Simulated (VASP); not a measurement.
Runs of VASP 6.6.1 on S. It takes space group Fm-3m (No. 225, cubic). The conventional cell has a = 3.988 Å, b = 3.988 Å, c = 3.988 Å, α = 90.00°, β = 90.00°, γ = 90.00°. S (site symmetry m-3m) is surrounded by 12 S at 2.82 Å. This isn't the form of S at room conditions, which is orthorhombic, of S8 rings.

```tsv
task	level	cell	k mesh for the DOS	occupations for the DOS	gap on the mesh (eV)	pressure (GPa)
single point	PBEsol	as given	-	-	none	-5.1
electric field gradients	r2SCAN	functional r2scan, volume scaled by 1.04, PAW files	-	-	none	(a)
single point	PBE	volume scaled by 0.975	-	-	none	2.0
electric field gradients	PBE	volume scaled by 1.05, PAW files	-	-	none	-3.7
single point	PBE	volume scaled by 1.05	-	-	none	-3.7
```

Alike in all rows: potentials or basis VASP PAW PBE potentials, release 64 (S); no spin polarisation; k mesh 16 × 16 × 16; cutoff (eV) 520; smearing fermi-dirac 0.03 eV.

Problem. Fill in the values left out.

Solution. (a) -2.5.

Caveats: the PAW data sets were made with another functional, which shifts forces and pressure a little (some runs).

A gap of «none» marks a metal or a gap under the smearing width.

Run times: 5 timed runs behind this took 10 to 88 s of wall time each (median 12 s), on one MPI rank of AMD EPYC 9R45 (Zen 5). Among them: PBE single point (2 runs), 10 s each; PBEsol single point, 14 s. Launch command: `mpirun -np 1 vasp_std > vasp.out`. Each time covers all that its run computed. The hosts were shared with other jobs.
